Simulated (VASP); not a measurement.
# Mo: band structure

Mo, Im-3m (no. 229), 1 atom in the cell. RSCAN; PAW potentials Mo_sv (PBE set).

What the run is for: bands; Route: KPOINTS_OPT.

## Input

INCAR:
```
SYSTEM = Mo
METAGGA  = RSCAN          ! meta-GGA
ISMEAR   = 1              ! smearing method
SIGMA    = 0.05           ! smearing width, eV
LWAVE    = .False.        ! write WAVECAR
LCHARG   = .False.        ! write CHGCAR
NBANDS   = 31             ! bands
PREC     = Accurate       ! precision mode
LASPH    = .True.         ! aspherical terms in the spheres
LREAL    = .False.        ! projectors in reciprocal space
ALGO     = Normal         ! electronic algorithm
EDIFF    = 1E-6           ! SCF threshold, eV
NELM     = 120            ! most SCF steps
GGA_COMPAT= .False.      
ENCUT    = 490            ! plane-wave cutoff, eV
LMAXMIX  = 4              ! l up to which the mixer works
LMIXTAU  = .True.        
```

KPOINTS:
```
Automatic mesh
0
Gamma
  27 27 27
  0 0 0
```

KPOINTS_OPT:
```
path GHNGPH,PN
12
line-mode
reciprocal
 0.0000000000  0.0000000000  0.0000000000  G
 0.5000000000 -0.5000000000  0.5000000000  H

 0.5000000000 -0.5000000000  0.5000000000  H
 0.0000000000  0.0000000000  0.5000000000  N

 0.0000000000  0.0000000000  0.5000000000  N
 0.0000000000  0.0000000000  0.0000000000  G

 0.0000000000  0.0000000000  0.0000000000  G
 0.2500000000  0.2500000000  0.2500000000  P

 0.2500000000  0.2500000000  0.2500000000  P
 0.5000000000 -0.5000000000  0.5000000000  H

 0.2500000000  0.2500000000  0.2500000000  P
 0.0000000000  0.0000000000  0.5000000000  N
```

POSCAR:
```
Mo
1.0
   -1.5838089719      1.5838089719      1.5838089719
    1.5838089719     -1.5838089719      1.5838089719
    1.5838089719      1.5838089719     -1.5838089719
Mo
1
Direct
    0.0000000000      0.0000000000      0.0000000000
```

Commands:
```
cat potpaw_PBE.64/Mo_sv/POTCAR > POTCAR
mpirun -np 1 vasp_std > vasp.out
```

## Result

- Smallest gap over path and mesh (eV): 0.000
- Fermi level (eV): 12.288

VASP 6.6.1 took 847 s on 1 core (AMD EPYC 7R13 (Zen 3)), a shared host.
